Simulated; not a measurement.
# Structure search for LiTmH4

The calculation used an electronic-structure code, DFT PBE, scalar-relativistic, plane waves, PAW, and for the lanthanide a 4f-in-core norm-conserving potential. All cells share a 690 eV cutoff and Γ-centred k meshes spaced at most about 0.3 Å⁻¹ (about 0.25 or finer for metals, 2π included). No spin polarisation.

Energies over the elements count from the elements' standard structures at the same level (H₂ as a molecule), with no fitted energy shifts.

All energies are static (0 K, no zero-point motion). The comparison covers the computed candidates alone. The k mesh leaves some 4 meV/atom of noise in the energy of each metallic cell. Kohn–Sham gaps at this level usually fall short of measured ones. With hydrogen, zero-point motion can shift formation energies by some tens of meV/atom.

Invented guesses were relaxed alike, and ends that match in structure were merged. ΔE counts from the first row. Coordination counts H atoms around Li and Tm (those within 1.25 times the shortest such distance or 1.15 times the sum of covalent radii, 1.27 where that leaves under three; a plus sign parts nearer from farther groups). The ends were matched against large subsets of the Crystallography Open Database and the Materials Project, so a missing match doesn't prove that a structure is unreported.

| # | reached from | type and space group | atoms | Å³/atom | coordination | ΔE (meV/atom) | gap on mesh (eV) | in databases |
| --- | --- | --- | --- | --- | --- | --- | --- | --- |
| 1 | a relaxed cell, shaken at random and relaxed again | Pmn2_1 (No. 31) | 12 | 9.9 | Li 5, Tm 9 | 0 | 2.15 | no match |
| 2 | random cell | R3m (No. 160) | 6 | 9.9 | Li 5, Tm 10 | 63 | 0.00 | no match |
| 3 | GdYH4 type (P4/mmm) | P4/mmm (No. 123) | 6 | 10.4 | Li 8, Tm 8 | 129 | 0.00 | no match |
| 4 | random cell | R-3m (No. 166) | 6 | 9.0 | Li 2+6, Tm 6+6 | 145 | 0.06 | no match |
| 5 | SbRhO4 type (Cmmm) | Cmmm (No. 65) | 6 | 10.6 | Li 2, Tm 6 | 210 | 0.00 | no match |
| 6 | random cell | Cmm2 (No. 35) | 6 | 9.6 | Li 6, Tm 2+4 | 217 | 0.00 | no match |

The lowest: Space group Pmn2_1 (No. 31), orthorhombic, a = 3.436 Å, b = 5.692 Å, c = 6.065 Å. Around Li lie 5 H at 1.86–2.11 Å, 2 H at 2.87 Å, 1 H at 2.99 Å and 3 Tm at 3.30–3.35 Å; Tm has 9 H at 2.09–2.22 Å, 1 H at 2.92 Å and 3 Li at 3.30–3.35 Å; around H on its first site lie 1 Li at 1.86 Å, 2 Tm at 2.17 Å and 4 H at 2.24–2.39 Å; H on its second site has 3 Tm at 2.09–2.13 Å and 8 H at 2.30–2.61 Å; around H on its third site lie 1 Li at 1.96 Å, 3 Tm at 2.15–2.22 Å, 1 H at 2.24 Å and 5 H at 2.38–2.56 Å; 1 more site not described. Its energy over the elements is −0.510 eV/atom. A negative formation energy is needed for stability but isn't enough: competing phases decide. An observed structure of this formula, if there is one, may be missing.

```xyz
12
Lattice="3.4357 0.0000 0.0000 0.0000 5.6921 0.0000 0.0000 0.0000 6.0650" Properties=species:S:1:pos:R:3 pbc="T T T"
Li    0.0000    2.8715    0.4406
Li    1.7179    2.8206    3.4732
Tm    0.0000    5.4770    4.3956
Tm    1.7179    0.2151    1.3631
H     1.7179    1.0897    4.1462
H     0.0000    0.7252    2.5236
H     1.7179    4.7561    3.1836
H     0.0000    4.6023    1.1136
H     1.7179    4.9669    5.5561
H     1.7179    2.3526    1.4132
H     0.0000    3.3395    4.4457
H     0.0000    0.9360    0.1511
```

The second: Space group R3m (No. 160), trigonal, a = 3.506 Å, c = 16.685 Å. Li has 5 H at 1.95–2.07 Å, 3 H at 2.54 Å and 3 Tm at 3.13 Å; Tm has 7 H at 2.05–2.20 Å, 3 H at 2.36 Å and 3 Li at 3.13 Å; H on its first site is surrounded by 4 H at 2.08–2.09 Å, 3 Tm at 2.20 Å, 3 H at 2.38 Å and 3 Li at 2.54 Å; H on its second site is surrounded by 3 Tm at 2.05 Å, 1 Li at 2.07 Å, 3 H at 2.09 Å, 3 H at 2.54 Å and 3 H at 2.70 Å; 2 more sites not described. Counting H atoms around Li and Tm, the first has Li 5, Tm 9 and the second has Li 5, Tm 10. Cells relaxed within their symmetry can be saddle points. Some candidate types were left out of the draw beforehand, so a known form may be missing.

The lanthanide is trivalent by construction, without f bands, f moments or other valences. The reference runs of the other elements, and any phases without the lanthanide, used 420 eV, which shifts energies against them by under 10 meV/atom. The lanthanide's reference is the lowest of its hcp, dhcp and fcc cells.
